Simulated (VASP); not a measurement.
# MgZn2O3 (P6/mmm) in VASP: further runs

One crystal, MgZn2O3, is run at these levels: PBE; tasks: relaxation of cell and atoms.

All numbers are computed with VASP 6.6.1; they aren't measurements. Logs are shortened: lines on timing, memory, paths and dates and some standing lists are left out, and cuts for length are marked.

## 1. Starting point

Symmetry: P6/mmm, No. 191, hexagonal system. The conventional cell has a = 4.672 Å, b = 4.672 Å, c = 3.669 Å, α = 90.00°, β = 90.00°, γ = 120.00°. Around Mg (site symmetry 6/mmm) lie 6 Zn at 2.70 Å and 12 O at 2.97 Å. Around Zn (site symmetry -6m2) lie 6 O at 2.28 Å. O (site symmetry mmm) has 4 Zn at 2.28 Å and 4 O at 2.34 Å as nearest neighbours.

The cell was built by a generator and needn't be a form met in nature.

## 2. Relaxation of cell and atoms, PBE

INCAR reads:

```
SYSTEM = MgZn2O3
ALGO     = Fast           ! electronic algorithm
EDIFF    = 1E-4           ! SCF threshold, eV
EDIFFG   = -0.08          ! ionic threshold
ENCUT    = 520            ! plane-wave cutoff, eV
GGA      = PE             ! functional
IBRION   = 2              ! ionic algorithm
ISIF     = 3              ! what is computed and relaxed
ISMEAR   = 0              ! smearing method
LASPH    = .True.         ! aspherical terms in the spheres
LCHARG   = .False.        ! write CHGCAR
LREAL    = .False.        ! projectors in reciprocal space
LWAVE    = .False.        ! write WAVECAR
NELM     = 60             ! most SCF steps
NSW      = 24             ! ionic steps
PREC     = Normal         ! precision mode
SIGMA    = 0.15           ! smearing width, eV
```

KPOINTS reads:

```
k-points
0
Gamma
  4 4 4
  0 0 0
```

POSCAR reads:

```
MgZn2O3
1.0
    4.6717134300      0.0000000000      0.0000000000
   -2.3358567100      4.0458225100      0.0000000000
    0.0000000000      0.0000000000      3.6693387400
Mg Zn O
1 2 3
Direct
    0.0000000000      0.0000000000      0.0000000000
    0.3333333300      0.6666666700      0.0000000000
    0.6666666700      0.3333333300      0.0000000000
    0.5000000000      0.0000000000      0.5000000000
    0.5000000000      0.5000000000      0.5000000000
    0.0000000000      0.5000000000      0.5000000000
```

Potentials or basis: VASP PAW PBE potentials, release 64 (Mg, Zn, O).

On the command line:

```bash
$ cat potpaw_PBE.64/Mg/POTCAR potpaw_PBE.64/Zn/POTCAR potpaw_PBE.64/O/POTCAR > POTCAR
$ mpirun -np 1 vasp_std > vasp.out
```

OUTCAR:

```text
SYSTEM = MgZn2O3
   EDIFF = 1E-4
   EDIFFG = -0.08
   ENCUT = 520
   GGA = PE
   IBRION = 2
   ISIF = 3
   ISMEAR = 0
   LASPH = .True.
   LREAL = .False.
   NELM = 60
   NSW = 24
   PREC = Normal

 ion  position               nearest neighbor table
   1  0.000  0.000  0.000-   2 2.70   3 2.70   2 2.70   3 2.70   3 2.70   2 2.70
   2  0.333  0.667  0.000-   4 2.28   4 2.28   6 2.28   6 2.28   5 2.28   5 2.28   1 2.70   3 2.70
                             3 2.70   1 2.70   1 2.70   3 2.70
   3  0.667  0.333  0.000-   4 2.28   4 2.28   6 2.28   6 2.28   5 2.28   5 2.28   1 2.70   2 2.70
                             2 2.70   1 2.70   1 2.70   2 2.70
   4  0.500  0.000  0.500-   2 2.28   3 2.28   2 2.28   3 2.28
   5  0.500  0.500  0.500-   2 2.28   3 2.28   2 2.28   3 2.28
   6  0.000  0.500  0.500-   2 2.28   3 2.28   2 2.28   3 2.28

  LATTYP: Found a hexagonal cell.
 ALAT       =     4.6717134300
 C/A-ratio  =     0.7854374621

  Lattice vectors:

 A1 = (   4.6717134300,   0.0000000000,   0.0000000000)
 A2 = (  -2.3358567100,   4.0458225100,   0.0000000000)
 A3 = (   0.0000000000,   0.0000000000,   3.6693387400)

Analysis of symmetry for initial positions (statically):
=====================================================================
 Subroutine PRICEL returns:
 Original cell was already a primitive cell.

 Routine SETGRP: Setting up the symmetry group for a
 hexagonal supercell.

 Subroutine GETGRP returns: Found 24 space group operations
 (whereof 24 operations were pure point group operations)
 out of a pool of 24 trial point group operations.

The static configuration has the point symmetry D_6h.

Analysis of symmetry for dynamics (positions and initial velocities):
=====================================================================
 Subroutine PRICEL returns:
 Original cell was already a primitive cell.

 Routine SETGRP: Setting up the symmetry group for a
 hexagonal supercell.

 Subroutine GETGRP returns: Found 24 space group operations
 (whereof 24 operations were pure point group operations)
 out of a pool of 24 trial point group operations.

The dynamic configuration has the point symmetry D_6h.

 Subroutine INISYM returns: Found 24 space group operations
 (whereof 24 operations are pure point group operations),
 and found     1 'primitive' translations

----------------------------------------------------------------------------------------

                                     Primitive cell

  volume of cell :      69.3539

  direct lattice vectors                    reciprocal lattice vectors
     4.671713430  0.000000000  0.000000000     0.214054225  0.123584264  0.000000000
    -2.335856710  4.045822510  0.000000000     0.000000000  0.247168529  0.000000000
     0.000000000  0.000000000  3.669338740     0.000000000  0.000000000  0.272528668

  length of vectors
     4.671713430  4.671713428  3.669338740     0.247168529  0.247168529  0.272528668

  position of ions in fractional coordinates (direct lattice)
     0.000000000  0.000000000  0.000000000
     0.333333330  0.666666670  0.000000000
     0.666666670  0.333333330  0.000000000
     0.500000000  0.000000000  0.500000000
     0.500000000  0.500000000  0.500000000
     0.000000000  0.500000000  0.500000000

  ion indices of the primitive-cell ions
   primitive index   ion index
                 1           1
                 2           2
                 3           3
                 4           4
                 5           5
                 6           6

----------------------------------------------------------------------------------------

 KPOINTS: k-points

Automatic generation of k-mesh.
 Grid dimensions read from file:
 generate k-points for:    4    4    4

 Generating k-lattice:

  Cartesian coordinates                     Fractional coordinates (reciprocal lattice)
     0.053513556  0.030896066  0.000000000     0.250000000  0.000000000  0.000000000
     0.000000000  0.061792132  0.000000000     0.000000000  0.250000000  0.000000000
     0.000000000  0.000000000  0.068132167     0.000000000  0.000000000  0.250000000

  Length of vectors
     0.061792132  0.061792132  0.068132167

  Shift w.r.t. Gamma in fractional coordinates (k-lattice)
     0.000000000  0.000000000  0.000000000

 Subroutine IBZKPT returns following result:
 ===========================================

 Found     12 irreducible k-points:

 Following reciprocal coordinates:
            Coordinates               Weight
  0.000000  0.000000  0.000000      1.000000
  0.250000 -0.000000  0.000000      6.000000
  0.500000 -0.000000  0.000000      3.000000
  0.250000  0.250000  0.000000      6.000000
  0.000000  0.000000  0.250000      2.000000
  0.250000 -0.000000  0.250000     12.000000
  0.500000 -0.000000  0.250000      6.000000
  0.250000  0.250000  0.250000     12.000000
  0.000000  0.000000  0.500000      1.000000
  0.250000 -0.000000  0.500000      6.000000
  0.500000 -0.000000  0.500000      3.000000
  0.250000  0.250000  0.500000      6.000000
   k-points           NKPTS =     12   k-points in BZ     NKDIM =     12   number of bands    NBANDS=     26
   number of dos      NEDOS =    301   number of ions     NIONS =      6
   total plane-waves  NPLWV =  15680
   dimension x,y,z NGX =    28 NGY =   28 NGZ =   20
   dimension x,y,z NGXF=    56 NGYF=   56 NGZF=   40
   ions per type =               1   2   3
   NGX,Y,Z   is equivalent  to a cutoff of   9.96,  9.96,  9.06 a.u.
   NGXF,Y,Z  is equivalent  to a cutoff of  19.93, 19.93, 18.12 a.u.
 SYSTEM =  MgZn2O3
   PREC   = normal    normal or accurate (medium, high low for compatibility)
   ISTART =      0    job   : 0-new  1-cont  2-samecut
   ICHARG =      2    charge: 1-file 2-atom 10-const
   ISPIN  =      1    spin polarized calculation?
   LNONCOLLINEAR =      F non collinear calculations
   LSORBIT =      F    spin-orbit coupling
   LASPH  =      T    aspherical Exc in radial PAW
   ENCUT  =  520.0 eV  38.22 Ry    6.18 a.u.   8.69  8.69  6.82*2*pi/ulx,y,z
   NELM   =     60;   NELMIN=  2; NELMDL= -5     # of ELM steps
   EDIFF  = 0.1E-03   stopping-criterion for ELM
   LREAL  =      F    real-space projection
   EDIFFG = -.8E-01   stopping-criterion for IOM
   NSW    =     24    number of steps for IOM
   IBRION =      2    ionic relax: 0-MD 1-quasi-New 2-CG
   NFREE  =      1    steps in history (QN), initial steepest desc. (CG)
   ISIF   =      3    stress and relaxation
   ISYM   =      2    0-nonsym 1-usesym 2-fastsym
   POTIM  = 0.5000    time-step for ionic-motion
   TEBEG  =    0.0;   TEEND  =   0.0 temperature during run
   PSTRESS=    0.0 pullay stress
   NELECT =      44.0000    total number of electrons
   NUPDOWN=      -1.0000    fix difference up-down
   EMIN   =  10.00;   EMAX   =-10.00  energy-range for DOS
   EFERMI =   0.00;   METHOD = LEGACY
   ISMEAR =     0;   SIGMA  =   0.15  broadening in eV -4-tet -1-fermi 0-gaus
   EFERMI_NEDOS =   21; number of points for ismear=-14 and -15
   IALGO  =     68    algorithm
   IMIX   =      4    mixing-type and parameters
     AMIX     =   0.40;   BMIX     =  1.00
     AMIX_MAG =   1.60;   BMIX_MAG =  1.00
  volume/ion in A,a.u.               =      11.56        78.00
  Fermi-wavevector in a.u.,A,eV,Ry     =   1.406702  2.658281 26.923353  1.978811
  Thomas-Fermi vector in A             =   2.529036
   LORBIT       =      0    0 simple, 1 ext, 2 COOP (PROOUT), +10 PAW based schemes
   GGA     = PE    functional components
   LHFCALC =     F    Hartree Fock is set to
   AEXX    =    0.0000 exact exchange contribution
   IVDW    =     0    specifies the selected vdW correction
   LEPSILON=     F    determine dielectric tensor
   LRPA    =     F    only Hartree local field effects (RPA)
 conjugate gradient relaxation of ions
 non-spin polarized calculation
 RMM-DIIS sequential band-by-band and
 Gauss-broadening in eV      SIGMA  =   0.15
  energy-cutoff  :      520.00
  volume of cell :       69.35
 maximum number of plane-waves:      1880
   NGX = 17   NGY = 17   NGZ = 13

--------------------------------------- Ionic step        1  -------------------------------------------

 number of electron      44.0000002 magnetization

 Free energy of the ion-electron system (eV)
  ---------------------------------------------------
  ext. energy  EPLUGINS =         0.00000000
  ---------------------------------------------------
  free energy    TOTEN  =       -18.33797222 eV

  energy without entropy =      -18.27626550  energy(sigma->0) =      -18.30711886

------------------------ aborting loop because EDIFF is reached ----------------------------------------

  FORCE on cell =-STRESS in cart. coord.  units (eV):
  Direction    XX          YY          ZZ          XY          YZ          ZX
  --------------------------------------------------------------------------------------
  -------------------------------------------------------------------------------------
  Total       10.2698449     10.2698449    -14.6471423      0.0000000      0.0000000      0.0000000
  in kB      237.2485891    237.2485892   -338.3706259      0.0000003      0.0000000      0.0000000
  external PRESSURE =      45.3755175 kB  Pullay stress =       0.0000000 kB
[... 265 lines left out ...]
  energy  without entropy=      -23.2928311450  energy(sigma->0) =      -23.30581787

--------------------------------------- Ionic step        8  -------------------------------------------

 number of electron      44.0000022 magnetization

 Free energy of the ion-electron system (eV)
  ---------------------------------------------------
  ext. energy  EPLUGINS =         0.00000000
  ---------------------------------------------------
  free energy    TOTEN  =       -23.32993165 eV

  energy without entropy =      -23.30462360  energy(sigma->0) =      -23.31727763

 E-fermi :   2.9547     XC(G=0): -10.8899

 val. band max:        2.9343774656   @ k =   0.2500   0.2500   0.5000
 cond. band min:       2.9801499719   @ k =   0.5000  -0.0000   0.5000
 fundamental gap:      0.0457725063
 Fermi energy:         2.9546701009

 k-point     1 :       0.0000    0.0000    0.0000
  band No.  band energies     occupation
      1     -15.6959      2.00000
      2     -14.2296      2.00000
      3     -14.2295      2.00000
      4      -4.9394      2.00000
      5      -3.1456      2.00000
      6      -3.1456      2.00000
[... 370 lines left out ...]
  FREE ENERGIE OF THE ION-ELECTRON SYSTEM (eV)
  ---------------------------------------------------
  free  energy   TOTEN  =       -23.3299316547 eV

  energy  without entropy=      -23.3046236029  energy(sigma->0) =      -23.31727763

 reached required accuracy - stopping structural energy minimisation
```

It took 39 s on 1 thread of Intel Xeon 6975P-C (Granite Rapids), shared host; peak memory 0.15 GiB.

What came out:

| Quantity | Value |
| --- | --- |
| Free energy | -23.3299 eV |
| Relaxed volume | 11.69 Å³/atom |
| Relaxed cell | a = 5.335 Å, b = 5.335 Å, c = 2.847 Å, α = 90.00°, β = 90.00°, γ = 120.00° |
| Space group after relaxing (to 0.05 Å) | P6/mmm (No. 191) |
| Energy gained by relaxing | 832.0 meV/atom |
| Ionic steps | 8 |
| Pressure after relaxing | -0.5 GPa |
| Band gap on the k mesh | none (metal or under the smearing width) |

Stress tensor (GPa, compression positive):
```
-0.17  0.00  0.00
 0.00 -0.17  0.00
 0.00  0.00 -1.05
```

The path:
```
step  energy change (eV)  largest force (eV/Å)  pressure (GPa)  volume (Å³)
   1              0.0000                0.0000            4.54        69.35
   2             -3.5770                0.0000           -3.82        71.71
   3              5.9574                0.0000           44.20        64.92
   4             -4.9079                0.0000           -4.46        72.14
   5             -4.9737                0.0000           -3.70        72.08
   6             -4.9682                0.0000           -3.40        72.10
   7             -4.9808                0.0000            4.05        68.98
   8             -4.9920                0.0000           -0.47        70.16
```

Final structure:
```cif
data_structure
_symmetry_space_group_name_H-M 'P 1'
_symmetry_Int_Tables_number 1
_cell_length_a 5.3345
_cell_length_b 5.3345
_cell_length_c 2.8470
_cell_angle_alpha 90.000
_cell_angle_beta 90.000
_cell_angle_gamma 120.000
_cell_volume 70.16
loop_
_atom_site_label
_atom_site_type_symbol
_atom_site_fract_x
_atom_site_fract_y
_atom_site_fract_z
_atom_site_occupancy
Mg1 Mg 0.00000 0.00000 0.00000 1
Zn1 Zn 0.33333 0.66667 0.00000 1
Zn2 Zn 0.66667 0.33333 0.00000 1
O1 O 0.50000 0.00000 0.50000 1
O2 O 0.50000 0.50000 0.50000 1
O3 O 0.00000 0.50000 0.50000 1
```

Caveat: the k mesh is coarse (spacing up to 0.43 Å⁻¹), so the values aren't converged; the relaxation stopped at a loose force limit of 0.08 eV/Å, so its end isn't a converged minimum.

## 3. Relaxation of cell and atoms, PBE

This run uses another cell than the first one, of 11.95 Å³/atom, 1.034 times its volume.

INCAR is that of step 2.

KPOINTS is that of step 2.

POSCAR reads:

```
MgZn2O3
1.0
    2.3490460300      1.3562223600      3.7515778200
   -2.3490460300      1.3562223600      3.7515778200
    0.0000000000     -2.7124447100      3.7515778200
Mg Zn O
1 2 3
Direct
    0.0000000000      0.0000000000      0.0000000000
    0.6234436000      0.6234436000      0.6234436000
    0.3765564000      0.3765564000      0.3765564000
    0.0000000000      0.5000000000      0.0000000000
    0.5000000000      0.0000000000      0.0000000000
    0.0000000000      0.0000000000      0.5000000000
```

Potentials or basis: VASP PAW PBE potentials, release 64 (Mg, Zn, O).

On the command line:

```bash
$ cat potpaw_PBE.64/Mg/POTCAR potpaw_PBE.64/Zn/POTCAR potpaw_PBE.64/O/POTCAR > POTCAR
$ mpirun -np 1 vasp_std > vasp.out
```

Wall time 1.8 min (1 thread of Intel Xeon 6975P-C (Granite Rapids), shared host); peak memory 0.18 GiB.

It converged, with:

```yaml
Free_energy: -25.7536 eV
Relaxed_volume: 11.73 Å³/atom
Relaxed_cell: a = 4.162 Å, b = 4.162 Å, c = 4.162 Å, α = 82.47°, β = 82.47°, γ = 82.47°
Space_group_after_relaxing_to_0.05_Å: R-3m (No. 166)
Energy_gained_by_relaxing: 1181.5 meV/atom
Ionic_steps: 21
Pressure_after_relaxing: -0.4 GPa
Largest_force_after_relaxing: 0.070 eV/Å
Band_gap_on_the_k_mesh: none (metal or under the smearing width)
```

Forces on the atoms (eV/Å):
```
Mg   0.000  0.000  0.000
Zn   0.000  0.000  0.070
Zn   0.000  0.000 -0.070
O    0.000  0.000  0.000
O    0.000  0.000  0.000
O    0.000  0.000  0.000
```

Stress tensor (GPa, compression positive):
```
-0.09  0.00  0.00
 0.00 -0.09  0.00
 0.00  0.00 -0.92
```

Step by step:
| step | energy change (eV) | largest force (eV/Å) | pressure (GPa) | volume (Å³) |
| --- | --- | --- | --- | --- |
| 1 | 0.0000 | 0.3518 | -5.07 | 71.71 |
| 2 | -2.3184 | 0.8930 | -2.17 | 67.33 |
| 3 | -4.3226 | 5.3394 | 10.43 | 61.56 |
| 4 | -5.1686 | 5.3620 | 9.76 | 61.59 |
| 5 | -5.5048 | 4.5431 | 18.76 | 60.54 |
| 6 | -5.6936 | 5.2030 | 14.51 | 61.03 |
| 7 | -6.5723 | 1.8038 | 6.48 | 63.90 |
| 8 | -6.7728 | 0.8711 | 4.18 | 65.54 |
| 9 | -6.8452 | 0.3441 | 1.08 | 68.91 |
| 10 | -6.8603 | 0.0396 | 1.62 | 67.97 |
| 11 | -6.9851 | 0.2080 | -0.20 | 68.25 |
| 12 | -7.0464 | 0.4901 | -1.63 | 68.56 |
| 13 | -7.0467 | 0.4995 | -0.70 | 68.58 |
| 14 | -7.0587 | 0.3437 | 0.80 | 68.32 |
| 15 | -7.0649 | 0.1645 | 2.30 | 68.00 |
| 16 | -7.0735 | 0.1411 | 0.95 | 68.47 |
| 17 | -7.0778 | 0.1268 | 1.32 | 68.76 |
| 18 | -7.0842 | 0.0968 | 0.17 | 69.35 |
| 19 | -7.0890 | 0.0638 | -0.81 | 70.54 |
| 20 | -7.0880 | 0.0854 | 0.63 | 70.02 |
| 21 | -7.0888 | 0.0702 | -0.36 | 70.36 |

Final structure:
```
Mg Zn O
1.0
     2.74309    1.58372    2.69936
    -2.74309    1.58372    2.69936
     0.00000   -3.16745    2.69936
Mg Zn O
1 2 3
Direct
  0.00000 0.00000 0.00000
  0.68343 0.68343 0.68343
  0.31657 0.31657 0.31657
  0.00000 0.50000 0.00000
  0.50000 0.00000 0.00000
  0.00000 0.00000 0.50000
```

Levels at points of the mesh, in eV from the Fermi level:
```
           k point  band 18  band 19  band 20  band 21  band 22  band 23  band 24  band 25  band 26
(0.00, 0.00, 0.00)    -1.58    -1.37    -1.37    -0.46    -0.40    -0.40     5.91     5.91     7.76
(0.50, 0.00, 0.00)    -2.46    -1.65    -1.31    -1.30    -0.24     1.64     2.74     7.62     8.24
(0.50, 0.50, 0.00)    -1.96    -1.93    -1.52    -1.20    -0.20     1.81     4.20     6.04     8.27
(0.50, 0.50, 0.50)    -1.30    -1.30    -0.11    -0.11    -0.08     0.00     5.26     8.17     8.17
```

Caveat: the k mesh is coarse (spacing up to 0.41 Å⁻¹), so the values aren't converged; the relaxation stopped at a loose force limit of 0.08 eV/Å, so its end isn't a converged minimum.
